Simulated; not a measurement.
## Calculated gradients around a point defect for Li2O with sulfur replacing O

Defect: sulfur replacing O, neutral cell, 24 atoms; a supercell of Li2O (antifluorite type, Fm-3m) built from a measured structure from the Crystallography Open Database (COD), with the ions relaxed around the defect (PBE).

```cif
data_Li16SO7
_symmetry_space_group_name_H-M 'Fm-3m'
_symmetry_Int_Tables_number 225
_cell_length_a 9.2200
_cell_length_b 9.2200
_cell_length_c 9.2200
_cell_angle_alpha 90.000
_cell_angle_beta 90.000
_cell_angle_gamma 90.000
loop_
_atom_site_label
_atom_site_type_symbol
_atom_site_symmetry_multiplicity
_atom_site_Wyckoff_symbol
_atom_site_fract_x
_atom_site_fract_y
_atom_site_fract_z
Li1 Li 32 f 0.1357 0.1357 0.1357
Li4 Li 32 f 0.6224 0.3776 0.3776
S S 4 a 0.0000 0.0000 0.0000
O18 O 24 d 0.2500 0.2500 0.0000
O24 O 4 b 0.5000 0.5000 0.5000
```

One atom of each set is listed; the run and its k-mesh use a cell of 24 atoms with edges of 6.52, 6.52, 6.52 Å.

Level of theory: DFT, r2SCAN, plane waves and PAW, scalar-relativistic, 500 eV cutoff, Γ-centred 4×4×4 k-points, Fermi–Dirac smearing 0.01 eV.

C_Q = eQV_zz/h, which is 24.18 MHz for Q = 1 b and V_zz = 10²¹ V/m²; η = (V_xx − V_yy)/V_zz.

Moments used: Q(33S) = -69.40 mb; Q(7Li) = -40.10 mb; Q(17O) = -25.58 mb.

(1) List the sites by distance from the defect with their parameters.

Results:

(1) The run is not spin-polarised.

```json
{"site": "S", "atoms alike": "1", "distance (Å)": "0.00", "V_zz (10²¹ V/m²)": "0.00", "η": "–", "C_Q (MHz)": "0"}
{"site": "Li1", "atoms alike": "8", "distance (Å)": "2.17", "V_zz (10²¹ V/m²)": "0.15", "η": "0.00", "C_Q (MHz)": "-0.143"}
{"site": "O18", "atoms alike": "6", "distance (Å)": "3.26", "V_zz (10²¹ V/m²)": "-2.35", "η": "0.26", "C_Q (MHz)": "1.46"}
{"site": "Li4", "atoms alike": "8", "distance (Å)": "3.83", "V_zz (10²¹ V/m²)": "0.018", "η": "0.00", "C_Q (MHz)": "-0.018"}
{"site": "O24", "atoms alike": "1", "distance (Å)": "4.61", "V_zz (10²¹ V/m²)": "0.00", "η": "–", "C_Q (MHz)": "0"}
```

In the pure host every site is cubic and has no gradient, so all of these come from the defect and its images; values under about 0.05 can also be noise of the relaxation.

The impurity has 8 Li at 2.17 Å.

The defect repeats with the cell of 24 atoms, so it feels its images. O18, Li4 and O24 lie about as near to a second image as to the first, so V_zz and η there (zeros too) aren't those beside a lone defect. The relaxation keeps the site symmetry m-3m of the start, so the impurity can't leave its site; a start off the site could end lower. With these PAW files V_zz is typically within 2 to 3 % of all-electron values, but misses above 10 % occur on Li. The cell keeps the host's lattice, and with the defect in it the r2SCAN pressure is 7 GPa.

Hardware: 1 thread of Intel Xeon Platinum 8488C (Sapphire Rapids) (x86_64; 64 cores open to the job, memory cap 2.5 GiB, no GPU), a shared host with a load of 0.8 a core. Wall time 24 s, CPU time 23 s, peak memory 1.1 GiB.
